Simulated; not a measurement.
The calculation used DFT PBE, scalar-relativistic, plane waves, PAW. All cells share a 420 eV cutoff and Γ-centred k meshes spaced at most about 0.3 Å⁻¹ (about 0.25 or finer for metals, 2π included). No spin polarisation.

All energies are static (0 K, no zero-point motion).

**Question.** Order these relaxed structures of Ta3F2 by energy, lowest first, with the energy over the lowest of them.
1.

```xyz
5
Lattice="-1.6204 1.6204 9.6284 1.6204 -1.6204 9.6284 1.6204 1.6204 -9.6284" Properties=species:S:1:pos:R:3 pbc="T T T"
Ta    0.0000    0.0000    7.9516
Ta    0.0000    0.0000   11.3053
Ta    0.0000    0.0000    0.0000
F     0.0000    0.0000    6.0811
F     0.0000    0.0000   13.1758
```

2.

```xyz
5
Lattice="2.4518 -1.5014 0.0000 2.4518 1.5014 0.0000 -0.9296 0.0000 11.8909" Properties=species:S:1:pos:R:3 pbc="T T T"
Ta    0.5907    0.0000    0.1723
Ta    2.1606    0.0000    9.7369
Ta    3.7921    0.0000    5.8210
F     3.7850    0.0000    8.1595
F     0.5514    0.0000    4.3511
```

3.

```xyz
5
Lattice="2.9192 0.0000 0.0000 -1.4596 2.5281 0.0000 0.0000 0.0000 11.1529" Properties=species:S:1:pos:R:3 pbc="T T T"
Ta    1.4596    0.8427    8.6168
Ta    0.0000    1.6854    2.5361
Ta    0.0000    0.0000    0.0000
F     0.0000    1.6854    7.1641
F     1.4596    0.8427    3.9888
```

**Answer.** 3 (0 meV/atom), 1 (33 meV/atom), 2 (412 meV/atom). Forms: cell 3 P-3m1; cell 1 I4/mmm; cell 2 Cm. Counting F atoms around Ta (those within 1.25 times the shortest such distance or 1.15 times the sum of covalent radii, 1.27 where that leaves under three; a plus sign parts nearer from farther groups; the shortest distance is added where it exceeds 1.18 times the sum of covalent radii; a slash parts the counts of unlike sites): cell 3 has Ta 3/6+6 from 4.3 Å; cell 1 has Ta 1/8 from 4.2 Å; cell 2 has Ta 3/4/4 from 4.0 Å. All come from invented guesses. The lowest form computed isn't among them: it has space group P-1 (No. 2), 16.5 Å³/atom and lies 168 meV/atom below the best shown.

These runs have no spin–orbit coupling, which can matter for Ta. In P-3m1, I4/mmm, Cm an odd number of electrons in the primitive cell allows no gap without spin; a larger cell or a magnetic state could open one. A magnetic state wasn't ruled out in cells without spin, among them P-3m1, I4/mmm, Cm. Cells relaxed within their symmetry can be saddle points. Some candidate types were left out of the draw beforehand, so a known form may be missing.
